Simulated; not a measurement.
An ordered 6-atom cell of Al₂InN₃ on the zincblende lattice (P3m1) at its r2SCAN geometry, run at 3 levels of theory. No magnetic order and no zero-point or thermal motion; the cell was built from a prototype and may be hypothetical.

The PBE+SOC input:
```yaml
crystal:
  lattice:
    - [3.2266880296, 0.0, 0.0]
    - [-1.6133440148, 2.7943938038, 0.0]
    - [0.0, 0.0, 8.0238727385]
  atoms:
    - { symbol: Al, position: [0.0, 0.0, -0.0100934918] }
    - { symbol: Al, position: [0.6666666667, 0.3333333333, 0.6798428379] }
    - { symbol: In, position: [0.3333333333, 0.6666666667, 0.3364989805] }
    - { symbol: "N", position: [0.6666666667, 0.3333333333, 0.9149471461] }
    - { symbol: "N", position: [0.3333333333, 0.6666666667, 0.6078091101] }
    - { symbol: "N", position: [0.0, 0.0, 0.2209954173] }
kpoints:
  mp_grid: { grid: [12, 12, 4] }
  band_path:
    path:
      - [0.0, 0.0, 0.0]
      - [0.5, 0.0, 0.0]
      - [0.3333333333, 0.3333333333, 0.0]
      - [0.0, 0.0, 0.5]
      - [0.5, 0.0, 0.5]
      - [0.3333333333, 0.3333333333, 0.5]
    npoints: 1
hamiltonian:
  xc: pbe
scf:
  occupations: { method: fermi_dirac, width: 0.02 }
  n_extra_bands: 10
magnetization:
  noncollinear: true
  spin_orbit: true
output:
  forces: true
  stress: true
  eigenvalues: true
  write_density: true
  write_potential: true
  elf: true
  volumetric_format: npy
```

Main results, then, where recorded, the levels near the gap in eV from the Fermi energy (columns number the bands from 0), one row a point of the path (Γ, M, K, A, L, H):
```
Crystal: 6 atoms, lattice volume = 72.348 Å³
Symmetry: 6 space group operations + 6 with time reversal
Magnetic group: BNS 156.50 (UNI 1280)
```
```
Basis set: ecut = 420 eV, 1443 PW (Γ)
Bands: 44, of which v1, the nominal top of the filled ones, is band 34 counted from 1 (33 counted from 0)
k-points: 69 of 576 (time reversal used)
Free energy (F): -7831.284003 eV
Fermi energy:    9.446339 eV
--- Forces (eV/Å), atoms counted from 1 ---
  atom   1  Al      0.00000      0.00000    -0.09242
  atom   2  Al      0.00000      0.00000    -0.07146
  atom   3  In      0.00000      0.00000      0.12808
  atom   4  N       0.00000      0.00000      0.07604
  atom   5  N       0.00000      0.00000      0.03576
  atom   6  N       0.00000      0.00000    -0.07603
--- Stress (GPa, compression-positive) ---
        4.217231       0.000000       0.000000
        0.000000       4.217231       0.000000
        0.000000       0.000000       4.292868
  P = ⅓ Tr σ = 4.2424 GPa (42.424 kbar)
```
```tsv
band_24	band_25	band_26	band_27	band_28	band_29	band_30	band_31	band_32	band_33	band_34	band_35	band_36	band_37	band_38	band_39
-1.930	-1.930	-1.916	-1.916	-1.500	-1.500	-0.627	-0.627	-0.614	-0.614	0.584	0.584	3.924	3.924	4.243	4.243
-3.403	-3.403	-3.060	-3.060	-2.980	-2.980	-2.501	-2.501	-1.777	-1.777	1.799	1.799	4.372	4.372	4.647	4.647
-4.915	-4.897	-4.611	-4.513	-2.880	-2.858	-2.493	-2.483	-2.378	-2.340	3.680	3.761	4.250	4.267	4.288	4.310
-2.274	-2.274	-1.901	-1.901	-1.888	-1.888	-0.644	-0.644	-0.630	-0.630	1.694	1.694	2.967	2.967	4.585	4.585
-3.852	-3.852	-3.281	-3.281	-2.779	-2.779	-2.045	-2.045	-1.604	-1.604	2.715	2.715	3.273	3.273	3.818	3.818
-4.395	-4.395	-3.898	-3.794	-3.289	-3.246	-3.076	-3.053	-2.977	-2.959	4.010	4.084	4.727	4.729	5.061	5.062
```

PBE+SOC gives a direct gap of 1.20 eV at Γ.

HSE06. Against the first input these blocks differ (the band path and keys that only write files left aside):
```yaml
kpoints:
  mp_grid: { grid: [6, 6, 2] }
hamiltonian:
  xc: hse06
scf:
  occupations: { method: fixed }
  n_extra_bands: 5
```
(magnetization left out)

```
Basis set: ecut = 420 eV, 1443 PW (Γ)
Bands: 22, of which v1, the nominal top of the filled ones, is band 17 counted from 1 (16 counted from 0)
k-points: 14 of 72 (time reversal used)
Exchange kernel: α = 0.2500, screened, ω = 0.2079 Å⁻¹, Wigner–Seitz truncation, v(0) = 1040.8345 eV·Å³, q-mesh 6×6×2
hybrid outer 1: dexx = +1.378e-2 eV, tail = 2.13e-5 eV
hybrid outer 2: dexx = +3.566e-7 eV, tail = 6.71e-9 eV, Δε = 1.31e-3 eV, ΔF = 4.85e-3 eV/Å
Free energy (F): -7834.040663 eV
Fermi energy:    8.029204 eV
--- Forces (eV/Å), atoms counted from 1 ---
  atom   1  Al      0.00000      0.00000    -0.00722
  atom   2  Al      0.00000      0.00000      0.07011
  atom   3  In      0.00000      0.00000    -0.12653
  atom   4  N       0.00000      0.00000    -0.01607
  atom   5  N       0.00000      0.00000    -0.13564
  atom   6  N       0.00000      0.00000      0.21538
--- Stress (GPa, compression-positive) ---
       -0.817661       0.000000       0.000000
        0.000000      -0.817661       0.000000
        0.000000       0.000000      -1.416685
  P = ⅓ Tr σ = -1.0173 GPa (-10.173 kbar)
```
```tsv
band_12	band_13	band_14	band_15	band_16	band_17	band_18	band_19
-1.390	-1.390	-0.918	0.000	0.000	2.324	5.885	6.215
-3.041	-2.603	-2.515	-2.045	-1.259	3.483	6.353	6.579
-4.658	-4.270	-2.431	-1.963	-1.909	5.467	6.149	6.218
-1.829	-1.360	-1.360	-0.018	-0.018	3.445	4.841	6.560
-3.470	-2.911	-2.340	-1.514	-1.075	4.458	5.062	5.765
-4.034	-3.509	-2.841	-2.555	-2.542	5.812	6.641	7.109
```

The HSE06 gap is direct at Γ: 2.32 eV. With the atoms held, the mean pressure is -1.0 GPa (compression positive). (The program warns that its thresholds are loose for a hybrid's stress.)

PBE0. Against the first input these blocks differ (the band path and keys that only write files left aside):
```yaml
kpoints:
  mp_grid: { grid: [6, 6, 2] }
hamiltonian:
  xc: pbe0
scf:
  occupations: { method: fixed }
  n_extra_bands: 5
```
(magnetization left out)

```
Basis set: ecut = 420 eV, 1443 PW (Γ)
Bands: 22, of which v1, the nominal top of the filled ones, is band 17 counted from 1 (16 counted from 0)
k-points: 14 of 72 (time reversal used)
hybrid outer 1: dexx = +1.944e-2 eV, tail = 2.91e-5 eV
hybrid outer 2: dexx = +6.268e-7 eV, tail = 7.03e-9 eV, Δε = 1.67e-3 eV, ΔF = 6.21e-3 eV/Å
Free energy (F): -7833.877065 eV
Fermi energy:    7.651919 eV
--- Forces (eV/Å), atoms counted from 1 ---
  atom   1  Al      0.00000      0.00000    -0.00141
  atom   2  Al      0.00000      0.00000      0.07534
  atom   3  In      0.00000      0.00000    -0.12992
  atom   4  N       0.00000      0.00000    -0.02071
  atom   5  N       0.00000      0.00000    -0.14153
  atom   6  N       0.00000      0.00000      0.21818
--- Stress (GPa, compression-positive) ---
       -0.893244       0.000000       0.000000
        0.000000      -0.893244       0.000000
        0.000000       0.000000      -1.531791
  P = ⅓ Tr σ = -1.1061 GPa (-11.061 kbar)
```
```tsv
band_12	band_13	band_14	band_15	band_16	band_17	band_18	band_19
-1.396	-1.396	-0.916	0.000	0.000	3.027	6.628	6.961
-3.057	-2.625	-2.529	-2.057	-1.269	4.206	7.101	7.329
-4.695	-4.310	-2.445	-1.971	-1.922	6.204	6.893	6.962
-1.841	-1.366	-1.366	-0.020	-0.020	4.175	5.568	7.305
-3.497	-2.927	-2.355	-1.522	-1.082	5.194	5.800	6.504
-4.067	-3.541	-2.861	-2.572	-2.564	6.554	7.393	7.864
```

PBE0 gives a direct gap of 3.03 eV at Γ. With the atoms held, the mean pressure is -1.1 GPa (compression positive). (The program warns that its thresholds are loose for a hybrid's stress.)

Small level splittings and stresses of the hybrids carry the error of their coarser meshes.

Totals of different functionals, or with and without spin-orbit coupling, can't be compared.

Only the levels marked +SOC include spin-orbit coupling.

Run times: 6 timed runs behind this (inputs of 6 atoms) took 5.3 to 51 s of wall time each (median 36 s), on 4 threads of Arm Neoverse V1. For example: PBE band structure, 5.3 s; r2SCAN relaxation, 32 s; PBE relaxation, 40 s; HSE06 single point, 48 s; PBE0 single point, 51 s. Launch command: `dft run input.yaml --threads 4 --pin off --max-ram 6451MiB --backend cpu --events-out ev --progress --plain --runs-dir out`. Each time covers all that its run computed. The hosts were shared with other jobs. The program was a development build.
